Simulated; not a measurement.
## Cd₃SnS₄ (I-42m) at 2 levels of theory

One geometry, relaxed with PBE; plane waves with PAW potentials, scalar-relativistic. No spin polarisation. Gaps are the least over mesh and band path; pressure is positive in compression.

```xyz
8
Lattice="-3.0438 3.0438 6.0492 3.0438 -3.0438 6.0492 3.0438 3.0438 -6.0492" Properties=species:S:1:pos:R:3 pbc="T T T"
Cd    3.0438    0.0000    3.0246
Cd    0.0000    0.0000    6.0492
Cd    0.0000    3.0438    3.0246
Sn    0.0000    0.0000    0.0000
S     1.6202    1.6202   -1.6000
S     1.4236    1.4236    4.4491
S     1.4236   -1.4236    7.6492
S    -1.4236    1.4236    7.6492
```

```tsv
level	cutoff (eV)	k mesh	gap (eV)	pressure (GPa)
PBE	420	6×6×6	1.33	0.0
```

What comes out on the same cell with PBEsol?

```tsv
level	cutoff (eV)	k mesh	gap (eV)	pressure (GPa)
PBEsol	420	6×6×6	1.27	-2.5
```

The cell was found from a structure generator's guess, not taken from experiment.

Timing: 4 of the runs behind this (inputs of 8 atoms) took 66 s to 9.9 min of wall time each, on one thread of Intel Xeon at 2.5 GHz (Skylake/Cascade Lake). The hosts were shared, so the times are rough. The program was a development build.
